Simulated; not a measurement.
A relaxation computed with an electronic-structure code, from input to last step.

```yaml
crystal:
  lattice:
    - [3.8374980546, 0.0, 0.0]
    - [-1.9187490273, 3.3233708023, 0.0]
    - [0.0, 0.0, 5.4322461415]
  atoms:
    - { symbol: P, position: [0.0, 0.0, 0.45614497] }
    - { symbol: Pd, position: [0.5, 0.0, 0.0] }
    - { symbol: Pd, position: [0.0, 0.5, 0.0] }
    - { symbol: Pd, position: [0.5, 0.5, 0.0] }
basis:
  ecutwfc: 420
kpoints:
  mp_grid: { grid: [6, 6, 4] }
hamiltonian:
  xc: pbe
scf:
  occupations: { method: gaussian, width: 0.1 }
  lower_state_search: "off"
output:
  forces: true
  stress: true
  eigenvalues: true
relax:
  adjacent_minimum: "off"
  f_tol: 0.04
  max_steps: 70
  cell: { stress_tol: 0.4 }
```

```bash
dft run input.yaml --threads 1 --pin off --max-ram 2560MiB --backend cpu --events-out ev --progress --plain --runs-dir out
```

Level of theory: DFT PBE, scalar-relativistic, plane waves, PAW.

Of 26 frames 10 are shown, positions in Å and forces in eV/Å; the SCF threshold varies from step to step. Steps run on the plane waves of an earlier cell, with a Pulay correction in the pressure. The basis is chosen afresh for the last frame, the zero of the energies, and at times for earlier ones too; energy and pressure step there, also at an unchanged geometry. Here that happened at step 21 (-320 meV/atom, 24.1 GPa); the frames before carry an error of that size.

```xyz
4
Lattice="3.8375 0.0000 0.0000 -1.9187 3.3234 0.0000 0.0000 0.0000 5.4322" Properties=species:S:1:pos:R:3:forces:R:3 pbc="T T T" step=1 free_energy_over_end_meV_per_atom=7536.51 pressure_GPa=178.80
P     0.0000    0.0000    2.4779    0.0000    0.0000   -0.5166
Pd    1.9187    0.0000    0.0000    0.0000    0.0000    0.1722
Pd   -0.9594    1.6617    0.0000    0.0000    0.0000    0.1722
Pd    0.9594    1.6617    0.0000    0.0000    0.0000    0.1722
4
Lattice="4.4026 0.0000 0.0000 -2.2013 3.8128 0.0000 0.0000 0.0000 5.2457" Properties=species:S:1:pos:R:3:forces:R:3 pbc="T T T" step=4 free_energy_over_end_meV_per_atom=2547.45 pressure_GPa=35.21
P     0.0000    0.0000    2.3059    0.0000    0.0000   -2.0325
Pd    2.2013    0.0000    0.0290    0.0000    0.0000    0.6775
Pd   -1.1007    1.9064    0.0290    0.0000    0.0000    0.6775
Pd    1.1007    1.9064    0.0290    0.0000    0.0000    0.6775
4
Lattice="4.7560 0.0000 0.0000 -2.3780 4.1188 0.0000 0.0000 0.0000 4.6207" Properties=species:S:1:pos:R:3:forces:R:3 pbc="T T T" step=7 free_energy_over_end_meV_per_atom=1161.30 pressure_GPa=0.65
P     0.0000    0.0000    1.5784    0.0000    0.0000   -2.4249
Pd    2.3780    0.0000    0.1764    0.0000    0.0000    0.8083
Pd   -1.1890    2.0594    0.1764    0.0000    0.0000    0.8083
Pd    1.1890    2.0594    0.1764    0.0000    0.0000    0.8083
4
Lattice="4.8390 0.0000 0.0000 -2.4195 4.1907 0.0000 0.0000 0.0000 4.2196" Properties=species:S:1:pos:R:3:forces:R:3 pbc="T T T" step=9 free_energy_over_end_meV_per_atom=918.60 pressure_GPa=-2.62
P     0.0000    0.0000    1.1334    0.0000    0.0000   -0.7799
Pd    2.4195    0.0000    0.2638    0.0000    0.0000    0.2599
Pd   -1.2098    2.0954    0.2638    0.0000    0.0000    0.2599
Pd    1.2098    2.0954    0.2638    0.0000    0.0000    0.2599
4
Lattice="4.8789 0.0000 0.0000 -2.4394 4.2252 0.0000 0.0000 0.0000 3.4199" Properties=species:S:1:pos:R:3:forces:R:3 pbc="T T T" step=12 free_energy_over_end_meV_per_atom=726.72 pressure_GPa=-1.53
P     0.0000    0.0000    0.7237    0.0000    0.0000   -0.6724
Pd    2.4394    0.0000    0.2787    0.0000    0.0000    0.2243
Pd   -1.2197    2.1126    0.2787    0.0000    0.0000    0.2243
Pd    1.2197    2.1126    0.2787    0.0000    0.0000    0.2243
4
Lattice="4.9325 0.0000 0.0000 -2.4662 4.2717 0.0000 0.0000 0.0000 2.6267" Properties=species:S:1:pos:R:3:forces:R:3 pbc="T T T" step=15 free_energy_over_end_meV_per_atom=531.29 pressure_GPa=6.03
P     0.0000    0.0000    0.4821    0.0000    0.0000   -0.4974
Pd    2.4662    0.0000    0.2387    0.0000    0.0000    0.1658
Pd   -1.2331    2.1358    0.2387    0.0000    0.0000    0.1658
Pd    1.2331    2.1358    0.2387    0.0000    0.0000    0.1658
4
Lattice="4.9310 0.0000 0.0000 -2.4655 4.2703 0.0000 0.0000 0.0000 2.7570" Properties=species:S:1:pos:R:3:forces:R:3 pbc="T T T" step=18 free_energy_over_end_meV_per_atom=501.81 pressure_GPa=0.02
P     0.0000    0.0000    0.4449    0.0000    0.0000   -0.2930
Pd    2.4655    0.0000    0.2709    0.0000    0.0000    0.0976
Pd   -1.2327    2.1352    0.2709    0.0000    0.0000    0.0976
Pd    1.2327    2.1352    0.2709    0.0000    0.0000    0.0976
4
Lattice="4.9334 0.0000 0.0000 -2.4667 4.2724 0.0000 0.0000 0.0000 2.7481" Properties=species:S:1:pos:R:3:forces:R:3 pbc="T T T" step=20 free_energy_over_end_meV_per_atom=495.35 pressure_GPa=0.01
P     0.0000    0.0000    0.3260    0.0000    0.0000   -0.0284
Pd    2.4667    0.0000    0.3092    0.0000    0.0000    0.0094
Pd   -1.2333    2.1362    0.3092    0.0000    0.0000    0.0094
Pd    1.2333    2.1362    0.3092    0.0000    0.0000    0.0094
4
Lattice="5.1787 0.0000 0.0000 -2.5894 4.4849 0.0000 0.0000 0.0000 2.6742" Properties=species:S:1:pos:R:3:forces:R:3 pbc="T T T" step=23 free_energy_over_end_meV_per_atom=5.00 pressure_GPa=3.38
P     0.0000    0.0000    0.3072    0.0000    0.0000   -0.0070
Pd    2.5894    0.0000    0.3042    0.0000    0.0000    0.0023
Pd   -1.2947    2.2424    0.3042    0.0000    0.0000    0.0023
Pd    1.2947    2.2424    0.3042    0.0000    0.0000    0.0023
4
Lattice="5.2299 0.0000 0.0000 -2.6150 4.5293 0.0000 0.0000 0.0000 2.6720" Properties=species:S:1:pos:R:3:forces:R:3 pbc="T T T" step=26 free_energy_over_end_meV_per_atom=0.00 pressure_GPa=0.05
P     0.0000    0.0000    0.3048    0.0000    0.0000   -0.0002
Pd    2.6150    0.0000    0.3047    0.0000    0.0000    0.0001
Pd   -1.3075    2.2646    0.3047    0.0000    0.0000    0.0001
Pd    1.3075    2.2646    0.3047    0.0000    0.0000    0.0001
```

The start is a random arrangement. At the end the space group is P6/mmm (tolerance 0.05 Å).

It took 2.5 min on 1 thread of Intel(R) Xeon(R) Platinum 8259CL CPU @ 2.50GHz (Skylake/Cascade Lake), on a shared host, peak memory 0.43 GiB.

The k mesh is coarse.